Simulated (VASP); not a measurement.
# LiBr in VASP: how settings move the r2SCAN single point

Aim: see what changed inputs do to the r2SCAN single point of rocksalt LiBr, under +2.0 % equal strain in all directions.

The runs shown are made with VASP 6.6.1. PAW datasets, plane waves. (Simulation; spin polarisation is off.)

## 1. Starting point

The cell comes from an earlier relaxation with r2SCAN in another program.

The symmetry is Fm-3m (No. 225, cubic); conventional cell a = 5.589 Å, 21.82 Å³ an atom. Li has 6 Br at 2.79 Å; Br has 6 Li at 2.79 Å.

Structure file:

```
CELL_PARAMETERS angstrom
0.00000 2.79436 2.79436
2.79436 0.00000 2.79436
2.79436 2.79436 0.00000
ATOMIC_POSITIONS crystal
Li 0.00000 0.00000 0.00000
Br 0.50000 0.50000 0.50000
```

## 2. Reference

The input, INCAR:

```
ENCUT = 520.000000
SIGMA = 0.010000
EDIFF = 1.00e-07
ALGO = Normal
METAGGA = R2SCAN
PREC = Accurate
IBRION = -1
ISIF = 2
ISMEAR = 0
NBANDS = 12
NELM = 120
NSW = 0
LASPH = .TRUE.
LCHARG = .FALSE.
LWAVE = .FALSE.
LREAL = .FALSE.
```

The input, KPOINTS:

```
KPOINTS created by Atomic Simulation Environment
0
Gamma
8 8 8
0 0 0
```

The input, POSCAR:

```
Li Br
 1.0000000000000000
     0.0000000000000000    2.7943563436000001    2.7943563436000001
     2.7943563436000001    0.0000000000000000    2.7943563436000001
     2.7943563436000001    2.7943563436000001    0.0000000000000000
 Li  Br
   1   1
Cartesian
  0.0000000000000000  0.0000000000000000  0.0000000000000000
  2.7943563436000001  2.7943563436000001  2.7943563436000001
```

A file KPOINTS_OPT adds named points for the levels; it doesn't enter the self-consistent loop.

Potentials: the recommended PBE PAW datasets, 10 valence electrons.

Command:

```sh
mpirun -np 1 vasp_std
```

The closing lines of the self-consistent loop in OSZICAR:

```text
DAV:  16    -0.191349440498E+02   -0.65672E-06   -0.43414E-09   408   0.659E-04    0.181E-04
DAV:  17    -0.191349444731E+02   -0.42335E-06   -0.36975E-09   400   0.515E-04    0.477E-05
DAV:  18    -0.191349445123E+02   -0.39125E-07   -0.98876E-10   396   0.220E-04
   1 F= -.19134945E+02 E0= -.19134945E+02  d E =-.167350E-50
```

It took 40 s on 1 MPI rank of Intel Xeon 6975P-C, shared host; peak memory 0.17 GiB.

Values of the reference: energy (σ→0) -19.1349 eV, pressure -1.79 GPa, gap on the mesh 5.67 eV.

## 3. Variant 1

Edit INCAR of step 2 so:

```diff
@@ -16 +16,2 @@
 LREAL = .FALSE.
+NELECT = 10.5
```

The input, KPOINTS:

```
KPOINTS created by Atomic Simulation Environment
0
Monkhorst-Pack
10 10 10
0 0 0
```

POSCAR is that of step 2.

Command:

```sh
mpirun -np 1 vasp_std
```

Printed to the terminal (iteration lines stand in OSZICAR):

```text
POSCAR found type information on POSCAR LiBr
 POSCAR found :  2 types and       2 ions
 -----------------------------------------------------------------------------
|                                                                             |
|                                                                             |
|     You enforced a specific xc type in the INCAR file but a different       |
|     I HOPE YOU KNOW WHAT YOU ARE DOING!                                     |
|                                                                             |
 -----------------------------------------------------------------------------

 LDA part: xc-table for (None), standard interpolation
 POSCAR, INCAR and KPOINTS ok, starting setup
 FFT: planning ... GRIDC
 FFT: planning ... GRID_SOFT
 FFT: planning ... GRID
 WAVECAR not read
 entering main loop
 the old and the new charge density differ
    0.124E+01
```

OSZICAR:

```text
N       E                     dE             d eps       ncg     rms          rms(c)
DAV:   1     0.336145042931E+02    0.33615E+02   -0.39869E+03  2640   0.784E+02
DAV:   2    -0.151864259668E+02   -0.48801E+02   -0.46910E+02  3312   0.144E+02
DAV:   3    -0.181337516121E+02   -0.29473E+01   -0.29256E+01  3416   0.370E+01
DAV:   4    -0.182155170856E+02   -0.81765E-01   -0.81717E-01  3740   0.601E+00
DAV:   5    -0.182165637330E+02   -0.10466E-02   -0.10465E-02  3380   0.609E-01    0.124E+01
DAV:   6    -0.160456300447E+02    0.21709E+01   -0.46572E-01  3404   0.451E+00    0.853E+00
DAV:   7    -0.160535969884E+02   -0.79669E-02   -0.89850E-02  2868   0.194E+00    0.918E-01
DAV:   8    -0.160511877773E+02    0.24092E-02   -0.80448E-03  3332   0.503E-01    0.286E-01
DAV:   9    -0.160513510191E+02   -0.16324E-03   -0.44068E-04  3088   0.154E-01    0.238E-01
DAV:  10    -0.160513620946E+02   -0.11076E-04   -0.14631E-04  3132   0.108E-01    0.756E-02
DAV:  11    -0.160513648449E+02   -0.27503E-05   -0.10072E-05  3576   0.284E-02    0.132E-02
DAV:  12    -0.160513692017E+02   -0.43568E-05   -0.14299E-06  3068   0.728E-03    0.461E-03
DAV:  13    -0.160513716440E+02   -0.24423E-05   -0.72640E-08  2968   0.237E-03    0.223E-03
DAV:  14    -0.160513728488E+02   -0.12048E-05   -0.15106E-08  1708   0.121E-03    0.375E-04
DAV:  15    -0.160513728577E+02   -0.89207E-08   -0.31188E-09  1584   0.465E-04
   1 F= -.16051373E+02 E0= -.16051333E+02  d E =-.787975E-04
```

Parts of OUTCAR:

```text
k-points           NKPTS =    110   k-points in BZ     NKDIM =    110   number of bands    NBANDS=     12

   NELECT =      10.5000    total number of electrons

   dimension x,y,z NGX =    30 NGY =   30 NGZ =   30
   dimension x,y,z NGXF=    60 NGYF=   60 NGZF=   60

  energy-cutoff  :      520.00
  volume of cell :       43.64
      direct lattice vectors                 reciprocal lattice vectors
     0.000000000  2.794356344  2.794356344    -0.178932083  0.178932083  0.178932083
     2.794356344  0.000000000  2.794356344     0.178932083 -0.178932083  0.178932083
     2.794356344  2.794356344  0.000000000     0.178932083  0.178932083 -0.178932083

 k-points in reciprocal lattice and weights: KPOINTS created by Atomic Simulation Env
   0.05000000  0.05000000  0.05000000       0.002
   0.15000000  0.05000000  0.05000000       0.006
   0.25000000  0.05000000  0.05000000       0.006
   0.35000000  0.05000000  0.05000000       0.006
   0.45000000  0.05000000  0.05000000       0.006
  -0.45000000  0.05000000  0.05000000       0.006
  -0.35000000  0.05000000  0.05000000       0.006
  -0.25000000  0.05000000  0.05000000       0.006
[... 102 more k-points ...]

 E-fermi :   6.3415

 k-point     1 :       0.0500    0.0500    0.0500
  band No.  band energies     occupation
      1     -46.1900      2.00000
      2     -14.3512      2.00000
      3      -0.7009      2.00000
      4      -0.6075      2.00000
      5      -0.6075      2.00000
      6       4.8438      2.00000
      7      10.1674      0.00000
      8      10.3784      0.00000
      9      10.3784      0.00000
     10      11.9121      0.00000
     11      11.9121      0.00000
     12      12.4901      0.00000

 k-point     2 :       0.1500    0.0500    0.0500
  band No.  band energies     occupation
      1     -46.1898      2.00000
      2     -14.2996      2.00000
      3      -1.1271      2.00000
      4      -0.7239      2.00000
      5      -0.6047      2.00000
      6       5.2835      2.00000
      7       9.5787      0.00000
      8      10.2120      0.00000
      9      10.3616      0.00000
     10      10.8132      0.00000
     11      11.9198      0.00000
     12      12.7637      0.00000

 k-point     3 :       0.2500    0.0500    0.0500
  band No.  band energies     occupation
      1     -46.1896      2.00000
      2     -14.1860      2.00000
      3      -1.9352      2.00000
      4      -0.8344      2.00000
      5      -0.6597      2.00000
      6       5.8123      2.00000
      7       9.2647      0.00000
      8       9.3326      0.00000
      9       9.5628      0.00000
     10      11.4993      0.00000
     11      12.4097      0.00000
     12      13.0912      0.00000

 k-point     4 :       0.3500    0.0500    0.0500
  band No.  band energies     occupation
      1     -46.1893      2.00000
      2     -14.0485      2.00000
      3      -2.7109      2.00000
      4      -0.9207      2.00000
      5      -0.7473      2.00000
      6       5.8234      2.00000
      7       8.5774      0.00000
      8       8.7338      0.00000
      9      10.0725      0.00000
     10      12.7071      0.00000
     11      13.2364      0.00000
     12      13.8235      0.00000

[... the tables of k-points 5 to 110 left out ...]

  Total        4.2834264      4.2834264      4.2834264      0.0000000     -0.0000000      0.0000000
  in kB      157.2629930    157.2629930    157.2629930      0.0000000     -0.0000000      0.0000000
  external PRESSURE =     157.2629930 kB  Pullay stress =       0.0000000 kB

 POSITION                                       TOTAL-FORCE (eV/Angst)
 -----------------------------------------------------------------------------------
      0.00000      0.00000      0.00000        -0.000000      0.000000     -0.000000
      2.79436      2.79436      2.79436         0.000000     -0.000000      0.000000
 -----------------------------------------------------------------------------------
    total drift:                               -0.000000     -0.000000      0.000000

  FREE ENERGIE OF THE ION-ELECTRON SYSTEM (eV)
  ---------------------------------------------------
  free  energy   TOTEN  =       -16.0513728577 eV

  energy  without entropy=      -16.0512940602  energy(sigma->0) =      -16.05133346
```

Wall time 1.8 min (1 MPI rank of Intel Xeon 6975P-C, shared host); peak memory 0.2 GiB.

Changed: NELECT = 10.5, mesh 10×10×10, shifted mesh. The run ends normally. Its total energy is on another scale than the reference's; the pressure goes from -1.8 to 15.7 GPa. The pressure of a charged cell depends on the background and is no physical response. The cell is charged, with a uniform background to balance it.

## 4. Variant 2

Edit INCAR of step 2 so:

```diff
@@ -10,3 +10,2 @@
 NBANDS = 12
-NELM = 120
 NSW = 0
@@ -16 +15,4 @@
 LREAL = .FALSE.
+IMIX = 1
+AMIX = 0.1
+NELM = 90
```

The input, KPOINTS:

```
KPOINTS created by Atomic Simulation Environment
0
Gamma
2 2 2
0 0 0
```

POSCAR is that of step 2.

Command:

```sh
mpirun -np 1 vasp_std
```

Standard output, without the iteration lines:

```text
POSCAR found type information on POSCAR LiBr
 POSCAR found :  2 types and       2 ions
 -----------------------------------------------------------------------------
|                                                                             |
|                                                                             |
|     You enforced a specific xc type in the INCAR file but a different       |
|     I HOPE YOU KNOW WHAT YOU ARE DOING!                                     |
|                                                                             |
 -----------------------------------------------------------------------------

 LDA part: xc-table for (None), standard interpolation
 POSCAR, INCAR and KPOINTS ok, starting setup
 FFT: planning ... GRIDC
 FFT: planning ... GRID_SOFT
 FFT: planning ... GRID
 WAVECAR not read
 entering main loop
```

OSZICAR, shortened:

```text
N       E                     dE             d eps       ncg     rms          rms(c)
DAV:   1     0.275802493243E+02    0.27580E+02   -0.38130E+03    72   0.753E+02
DAV:   2    -0.177308332098E+02   -0.45311E+02   -0.42753E+02    84   0.137E+02
DAV:   3    -0.201845630396E+02   -0.24537E+01   -0.24481E+01   112   0.343E+01
DAV:   4    -0.202213650869E+02   -0.36802E-01   -0.36795E-01    96   0.409E+00
DAV:   5    -0.202215665304E+02   -0.20144E-03   -0.20144E-03   100   0.269E-01    0.204E+00
DAV:   6    -0.186457217750E+02    0.15758E+01   -0.24147E-01    80   0.382E+00    0.210E+00
DAV:   7    -0.186419069195E+02    0.38149E-02   -0.12533E-02    92   0.809E-01    0.191E+00
DAV:   8    -0.186315944668E+02    0.10312E-01   -0.63434E-03    84   0.438E-01    0.174E+00
DAV:   9    -0.186223942248E+02    0.92002E-02   -0.42743E-03    72   0.342E-01    0.158E+00
DAV:  10    -0.186151707935E+02    0.72234E-02   -0.30244E-03    76   0.285E-01    0.144E+00
[... 44 lines left out ...]
DAV:  55    -0.185990323296E+02   -0.19158E-05   -0.21403E-07    72   0.485E-03    0.191E-02
DAV:  56    -0.185990338281E+02   -0.14985E-05   -0.17888E-07    76   0.444E-03    0.173E-02
DAV:  57    -0.185990349840E+02   -0.11560E-05   -0.14959E-07    72   0.406E-03    0.157E-02
DAV:  58    -0.185990358605E+02   -0.87644E-06   -0.12513E-07    72   0.372E-03    0.142E-02
DAV:  59    -0.185990365089E+02   -0.64842E-06   -0.10469E-07    72   0.340E-03    0.129E-02
DAV:  60    -0.185990369731E+02   -0.46417E-06   -0.87630E-08    76   0.311E-03    0.117E-02
DAV:  61    -0.185990372887E+02   -0.31559E-06   -0.73364E-08    72   0.285E-03    0.106E-02
DAV:  62    -0.185990374858E+02   -0.19715E-06   -0.61433E-08    72   0.261E-03    0.963E-03
DAV:  63    -0.185990375884E+02   -0.10262E-06   -0.51450E-08    72   0.239E-03    0.874E-03
DAV:  64    -0.185990376176E+02   -0.29135E-07   -0.43094E-08    72   0.218E-03
   1 F= -.18599038E+02 E0= -.18599038E+02  d E =-.126058E-60
```

From OUTCAR:

```text
k-points           NKPTS =      3   k-points in BZ     NKDIM =      3   number of bands    NBANDS=     12

   NELECT =      10.0000    total number of electrons

   dimension x,y,z NGX =    30 NGY =   30 NGZ =   30
   dimension x,y,z NGXF=    60 NGYF=   60 NGZF=   60

  energy-cutoff  :      520.00
  volume of cell :       43.64
      direct lattice vectors                 reciprocal lattice vectors
     0.000000000  2.794356344  2.794356344    -0.178932083  0.178932083  0.178932083
     2.794356344  0.000000000  2.794356344     0.178932083 -0.178932083  0.178932083
     2.794356344  2.794356344  0.000000000     0.178932083  0.178932083 -0.178932083

 k-points in reciprocal lattice and weights: KPOINTS created by Atomic Simulation Env
   0.00000000  0.00000000  0.00000000       0.125
   0.50000000  0.00000000  0.00000000       0.500
   0.50000000  0.50000000  0.00000000       0.375

 E-fermi :  -0.0561

 k-point     1 :       0.0000    0.0000    0.0000
  band No.  band energies     occupation
      1     -46.3647      2.00000
      2     -13.8679      2.00000
      3      -0.1719      2.00000
      4      -0.1719      2.00000
      5      -0.1719      2.00000
      6       5.4135      0.00000
      7      10.8841      0.00000
      8      10.8841      0.00000
      9      10.8841      0.00000
     10      12.8684      0.00000
     11      12.8687      0.00000
     12      12.8687      0.00000

 k-point     2 :       0.5000    0.0000    0.0000
  band No.  band energies     occupation
      1     -46.3637      2.00000
      2     -13.4239      2.00000
      3      -2.9033      2.00000
      4      -0.4292      2.00000
      5      -0.4292      2.00000
      6       6.0520      0.00000
      7       8.5440      0.00000
      8       8.5441      0.00000
      9      12.3086      0.00000
     10      14.5660      0.00000
     11      16.1074      0.00000
     12      16.1074      0.00000

 k-point     3 :       0.5000    0.5000    0.0000
  band No.  band energies     occupation
      1     -46.3635      2.00000
      2     -13.2452      2.00000
      3      -2.9106      2.00000
      4      -1.2530      2.00000
      5      -1.2530      2.00000
      6       6.7626      0.00000
      7       7.5012      0.00000
      8      12.0609      0.00000
      9      13.0182      0.00000
     10      13.0183      0.00000
     11      15.9680      0.00000
     12      17.7895      0.00000

  Total        0.7142843      0.7142843      0.7142843      0.0000000     -0.0000000      0.0000000
  in kB       26.2244470     26.2244470     26.2244470      0.0000000     -0.0000000      0.0000000
  external PRESSURE =      26.2244470 kB  Pullay stress =       0.0000000 kB

 POSITION                                       TOTAL-FORCE (eV/Angst)
 -----------------------------------------------------------------------------------
      0.00000      0.00000      0.00000        -0.000000      0.000000      0.000000
      2.79436      2.79436      2.79436         0.000000     -0.000000      0.000000
 -----------------------------------------------------------------------------------
    total drift:                               -0.000000     -0.000000      0.000000

  FREE ENERGIE OF THE ION-ELECTRON SYSTEM (eV)
  ---------------------------------------------------
  free  energy   TOTEN  =       -18.5990376176 eV

  energy  without entropy=      -18.5990376176  energy(sigma->0) =      -18.59903762
```

It took 35 s on 1 MPI rank of Intel Xeon 6975P-C, shared host; peak memory 0.15 GiB.

Changed: IMIX = 1, AMIX = 0.1, NELM = 90, mesh 2×2×2. The run ends normally. Against the reference the energy moves by +268.0 meV/atom; the pressure goes from -1.8 to 2.6 GPa, the gap on the mesh goes from 5.67 to 5.59 eV. These settings are too coarse to quote the result as the crystal's.

## 5. Comparison

| run | changed | ending | energy change (meV/atom) | pressure (GPa) | gap on the mesh (eV; negative: overlap) | electronic steps | time | usable |
| --- | --- | --- | --- | --- | --- | --- | --- | --- |
| ref. | – | converged | 0 | -1.8 | 5.67 | 18 | 40 s | yes |
| 1 | NELECT = 10.5, mesh 10×10×10, shifted mesh | converged | – | 15.7 | – | 15 | 1.8 min | no |
| 2 | IMIX = 1, AMIX = 0.1, NELM = 90, mesh 2×2×2 | converged | 268.0 | 2.6 | 5.59 | 64 | 35 s | no |

**Reading.** Of 2 altered inputs, 2 ended normally on a faulty or unsound input.
